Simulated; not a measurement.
Calculated with an electronic-structure code: TiO, settings compared

input.yaml:

```yaml
crystal:
  lattice:
    - [2.22016032, 2.22016032, 0.0]
    - [-2.22016032, 2.22016032, 0.0]
    - [0.0, 0.0, 4.44032064]
  atoms:
    - { symbol: Ti, position: [0.0, 0.0, 0.0] }
    - { symbol: Ti, position: [0.5, 0.5, 0.5] }
    - { symbol: O, position: [0.0, 0.0, 0.5] }
    - { symbol: O, position: [0.5, 0.5, 0.0] }
kpoints:
  mp_grid: { grid: [6, 6, 4], shift: [0, 0, 0] }
magnetization:
  spin_polarized: true
scf:
  occupations: { method: fermi_dirac }
hamiltonian:
  pseudopotentials: { kind: paw }
  xc: pbe
basis:
  ecutwfc: 420
output:
  forces: true
  stress: true
  eigenvalues: true
```

The command:

```bash
dft run input.yaml --threads 1 --pin off --max-ram 2560MiB --backend cpu --events-out ev --progress --plain --runs-dir out
```

Origin of the cell: a known structure type with other elements, at an estimated volume, so it need not be a known compound.

The smearing width isn't typed, so it takes its default of 0.1 eV.

Output of this run (shortened):

```
band count auto-derived: 24 (N_el = 36.0; filled up to band 18; 22 by the electrons, moments and atoms)
Pseudopotentials: kind: paw
Pseudopotential: Ti, paw, valence charge 12, recommended cutoff 420 eV (normal), Ti.paw
Pseudopotential: O, paw, valence charge 6, recommended cutoff 420 eV (normal), O.paw
Functional definition: PBE
  exchange = pbe_x(kappa = kappa, mu = beta*pi^2/3)
  correlation = pbe_c(beta = beta)
Crystal: 4 atoms, lattice volume = 43.774 Å³
Basis set: ecut = 420 eV, 855 PW (Γ), exchange–correlation on 48×48×60 points (8 copies of the dense FFT grid, shifted against one another)
Bands: 24, of which v1, the nominal top of the filled ones, is band 18 counted from 1 (17 counted from 0)
Symmetry: 32 space group operations
Space group: Fm-3m (ITA 225), of the structure as read, at distance tolerance 3.5e-5 Å
[… 5 lines left out …]
Initial density: superposition of atomic densities (chi_scale 0.1, normalization cell, long waves kept (reshape's long-wave potential 0.00 eV rms))
Functional: x = pbe(κ = 0.804, μ = 0.219515), c = pbe(β = 0.066725)
SCF iter   1: F=—  HF=-6138.991268 eV  Δρ=5.86e-2  dr2=5.39e0  dr2_m=0.00e0  M=0.000 μB ∫|m|=0.000 μB
SCF iter   2: F=—  HF=-6135.676896 eV  Δρ=1.07e-1  dr2=1.04e0  dr2_m=3.15e0  M=3.807 μB ∫|m|=3.807 μB  defer=14
SCF iter   3: F=—  HF=-6137.698567 eV  Δρ=4.39e-2  dr2=7.33e-1  dr2_m=3.10e-1  M=2.426 μB ∫|m|=2.427 μB  defer=59
SCF iter   4: F=—  HF=-6137.709864 eV  Δρ=3.53e-2  dr2=1.92e-1  dr2_m=2.82e-1  M=2.171 μB ∫|m|=2.172 μB  defer=40
SCF iter   5: F=—  HF=-6137.943030 eV  Δρ=1.92e-2  dr2=3.01e-2  dr2_m=1.17e-1  M=1.541 μB ∫|m|=1.542 μB  defer=40
[… 2 lines left out …]
SCF iter   8: F=—  HF=-6138.078726 eV  Δρ=1.89e-3  dr2=2.20e-4  dr2_m=1.12e-3  M=0.402 μB ∫|m|=0.402 μB  defer=31
SCF iter   9: F=—  HF=-6138.081841 eV  Δρ=5.57e-4  dr2=1.99e-5  dr2_m=1.09e-4  M=0.136 μB ∫|m|=0.136 μB  defer=31
SCF iter  10: F=—  HF=-6138.082185 eV  Δρ=2.55e-4  dr2=2.30e-6  dr2_m=2.38e-5  M=0.061 μB ∫|m|=0.061 μB  defer=31
SCF iter  11: F=—  HF=-6138.081827 eV  Δρ=1.55e-5  dr2=1.27e-7  dr2_m=0.00e0  M=0.000 μB ∫|m|=0.000 μB  defer=2
SCF iter  12: F=-6138.081827 eV  HF=-6138.081827 eV  Δρ=5.66e-6  dr2=4.58e-8  dr2_m=0.00e0  M=0.000 μB ∫|m|=0.000 μB
SCF 1 converged in 12 iterations: F = -6138.081827 eV  dr2 = 4.58e-8
SCF converged after 12 iterations
Magnetization: 0.0000 μB (18.0000 up, 18.0000 down)
Absolute magnetization: 0.0000 μB (∫|ρ↑−ρ↓|)
Spin contamination: 0.0000 ħ² per cell (⟨S²⟩ above its minimum at these occupations)
Per-site moments (μB) at R_I (Å): [(0.0, 0.915816), (0.0, 0.915816), (0.0, 0.915816), (0.0, 0.915816)]
Free energy (F): -6138.081827 eV
Harris-Foulkes:  -6138.081827 eV  (|F-HF|=2.20e-8)
Internal energy: -6137.952995 eV  (E = F + TS)
E sigma→0 (E₀):  -6138.017411 eV
Entropy (-TS):   -0.128833 eV (-32.208 meV/atom)
Fermi energy:    15.406392 eV
--- Per-component energies (eV) ---
  E_band       = -260.783554
  E_kinetic    = 894.050364
  E_local      = -1991.389188  (includes V_loc(G=0)·N_el)
  E_nonlocal   = 115.185900
  E_hartree    = 783.780112
  E_xc         = -342.240259
  E_vxc        = -432.065855  (∫ρ·V_xc dr)
  E_paw        = -2412.150704  (= ΣΔE_a)
  E_vpaw       = -414.126268  (= ΣTr[D̂ρ^β])
  E_aug_tail   = 0.005171  (compensation charges beyond the density's cutoff)
  E_ewald      = -3185.194391
  E_smearing   = -0.128833  (= −TS)
  Σ components = -6138.081827   (vs F -6138.081827, Δ=0.00e0)
--- Forces (eV/Å), atoms counted from 1 ---
  atom   1  Ti     0.000000     0.000000     0.000000
  atom   2  Ti     0.000000     0.000000    -0.000000
  atom   3  O     -0.000000    -0.000000    -0.000000
  atom   4  O      0.000000    -0.000000     0.000000
  max |Σ_I F_I| component: 0.0 eV/Å
--- Stress (GPa, compression-positive) ---
      -18.091999       0.000000       0.000000
        0.000000     -18.091999       0.000000
        0.000000       0.000000     -18.837883
  P = ⅓ Tr σ = -18.3406 GPa (-183.406 kbar)
```

The same input was run again with these changes:

1. `kpoints.mp_grid.grid` [6, 6, 4] → [8, 8, 5]
2. `scf.mixing.preconditioner` default → local_kerker; `scf.occupations.width` default → 0.05; `hamiltonian.hubbard` default → { sites: [{ species: Ti, l: d, u_eff: 6.0 }], double_counting: amf }
3. `scf.occupations.method` fermi_dirac → tetrahedron_uncorrected
4. `crystal.symmetry` default → { detect: false }; `magnetization` { spin_polarized: true } → default (starts: off); `hamiltonian.dispersion` default → d3bjatm; typed moments: none

| run | end | SCF iterations | P (GPa) | max force component (eV/Å) | moment (μB) | ΔE(σ→0) (meV/atom) |
| --- | --- | --- | --- | --- | --- | --- |
| base | converged | 12 | -18.34 | 0.000 | 0.00 | 0 |
| 1 | converged | 13 | -18.70 | 0.000 | 0.00 | -12.52 |
| 2 | converged | 101 | 6.90 | 0.000 | 0.00 | – |
| 3 | converged | 13 | -17.62 | 0.000 | 0.00 | 42.39 |
| 4 | converged | 6 | -22.95 | 0.000 | – | – |

Energies are compared only where functional, datasets, charge and starting cell are the same.

Not properties of the system: run 4 (too coarse or loose: spin switched off).

Caveats of the base run: no moments, though an odd count or open d shells may carry them; spin is on but no moment was typed; the k mesh is coarse if the cell is a metal.

The base run ran for 4.9 s of wall time on 1 CPU thread(s) of a shared host, from the program's own first density.
